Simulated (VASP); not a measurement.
# CdSe: response to an epitaxial strain

CdSe, P6_3mc (no. 186), 4 atoms in the cell. PBE, relaxations at fixed in-plane lattice; PAW potentials Cd, Se (PBE set).

## Input

INCAR.step1:
```
SYSTEM = CdSe
  PREC = Accurate
  ENCUT = 500
  EDIFF = 1E-8
  ISMEAR = 0
  SIGMA = 0.05
  LREAL = .FALSE.
  LASPH = .TRUE.
  NELM = 100
  ALGO = Normal
  LWAVE = .FALSE.
  LCHARG = .FALSE.
  IBRION = 2
  NSW = 60
  ISIF = 3
  EDIFFG = -0.002
  POTIM = 0.5
  KPAR = 4
```

INCAR.step2, as INCAR.step1 but for:
```
- EDIFFG = -0.002
+ EDIFFG = -5E-4
+ LATTICE_CONSTRAINTS = .FALSE. .FALSE. .TRUE.
```

KPOINTS:
```
Automatic mesh
0
Gamma
  8 8 5
  0 0 0
```

POSCAR.step1:
```
CdSe
1.0
    4.3000000000      0.0000000000      0.0000000000
   -2.1500000000      3.7239092400      0.0000000000
    0.0000000000      0.0000000000      7.0200000000
Cd Se
2 2
Direct
    0.6666666700      0.3333333300      0.5000000000
    0.3333333300      0.6666666700      0.0000000000
    0.6666666700      0.3333333300      0.8850000000
    0.3333333300      0.6666666700      0.3850000000
```

POSCAR.step2:
```
CdSe
1.0
    4.3902618675      0.0000000000      0.0000000000
   -2.1951309337      3.8020783104      0.0000000000
    0.0000000000      0.0000000000      7.1657111028
Cd Se
2 2
Direct
    0.6666666700      0.3333333300      0.5046304287
    0.3333333300      0.6666666700      0.0046304287
    0.6666666700      0.3333333300      0.8803695713
    0.3333333300      0.6666666700      0.3803695713
```

POSCAR.step4:
```
CdSe
1.0
    4.3683105581      0.0000000000      0.0000000000
   -2.1841552791      3.7830679189      0.0000000000
    0.0000000000      0.0000000000      7.1657111028
Cd Se
2 2
Direct
    0.6666666700      0.3333333300      0.5046304287
    0.3333333300      0.6666666700      0.0046304287
    0.6666666700      0.3333333300      0.8803695713
    0.3333333300      0.6666666700      0.3803695713
```

POSCAR.step6:
```
CdSe
1.0
    4.3792862128      0.0000000000      0.0000000000
   -2.1896431064      3.7925731147      0.0000000000
    0.0000000000      0.0000000000      7.1657111028
Cd Se
2 2
Direct
    0.6666666700      0.3333333300      0.5046304287
    0.3333333300      0.6666666700      0.0046304287
    0.6666666700      0.3333333300      0.8803695713
    0.3333333300      0.6666666700      0.3803695713
```

POSCAR.step8:
```
CdSe
1.0
    4.4012375221      0.0000000000      0.0000000000
   -2.2006187611      3.8115835062      0.0000000000
    0.0000000000      0.0000000000      7.1657111028
Cd Se
2 2
Direct
    0.6666666700      0.3333333300      0.5046304287
    0.3333333300      0.6666666700      0.0046304287
    0.6666666700      0.3333333300      0.8803695713
    0.3333333300      0.6666666700      0.3803695713
```

POSCAR.step10:
```
CdSe
1.0
    4.4122131768      0.0000000000      0.0000000000
   -2.2061065884      3.8210887020      0.0000000000
    0.0000000000      0.0000000000      7.1657111028
Cd Se
2 2
Direct
    0.6666666700      0.3333333300      0.5046304287
    0.3333333300      0.6666666700      0.0046304287
    0.6666666700      0.3333333300      0.8803695713
    0.3333333300      0.6666666700      0.3803695713
```

Commands (each step's output is kept before the next begins):
```
cat potpaw_PBE.64/Cd/POTCAR potpaw_PBE.64/Se/POTCAR > POTCAR
cp INCAR.step1 INCAR
cp POSCAR.step1 POSCAR
mpirun -np 4 vasp_std > vasp.out
# POSCAR: the relaxed cell with a and b scaled by 1
cp INCAR.step2 INCAR
cp POSCAR.step2 POSCAR
mpirun -np 4 vasp_std > vasp.out
cp CONTCAR POSCAR
mpirun -np 4 vasp_std > vasp.out
# POSCAR: the relaxed cell with a and b scaled by 0.995
cp POSCAR.step4 POSCAR
mpirun -np 4 vasp_std > vasp.out
cp CONTCAR POSCAR
mpirun -np 4 vasp_std > vasp.out
# POSCAR: the relaxed cell with a and b scaled by 0.9975
cp POSCAR.step6 POSCAR
mpirun -np 4 vasp_std > vasp.out
cp CONTCAR POSCAR
mpirun -np 4 vasp_std > vasp.out
# POSCAR: the relaxed cell with a and b scaled by 1.0025
cp POSCAR.step8 POSCAR
mpirun -np 4 vasp_std > vasp.out
cp CONTCAR POSCAR
mpirun -np 4 vasp_std > vasp.out
# POSCAR: the relaxed cell with a and b scaled by 1.005
cp POSCAR.step10 POSCAR
mpirun -np 4 vasp_std > vasp.out
cp CONTCAR POSCAR
mpirun -np 4 vasp_std > vasp.out
```

## Result

- d ln c / d ln a, c relaxed at each in-plane lattice: -0.83
- Biaxial modulus (GPa): 77

Cells held at set in-plane strains, c relaxed:

| In-plane strain (%) | c (Å) | In-plane stress (GPa, compression positive) | Energy (meV/atom) | Gap on the mesh (eV) |
|---|---|---|---|---|
| -0.5 | 7.1988 | 0.40 | 0.4 | 0.53 |
| -0.2 | 7.1838 | 0.20 | 0.1 | 0.53 |
| 0.0 | 7.1688 | 0.01 | 0.0 | 0.53 |
| 0.2 | 7.1540 | -0.18 | 0.1 | 0.53 |
| 0.5 | 7.1390 | -0.37 | 0.3 | 0.53 |

VASP 6.6.1 took 360 s on 4 cores (Intel Xeon 6975P-C (Granite Rapids)), a shared host.
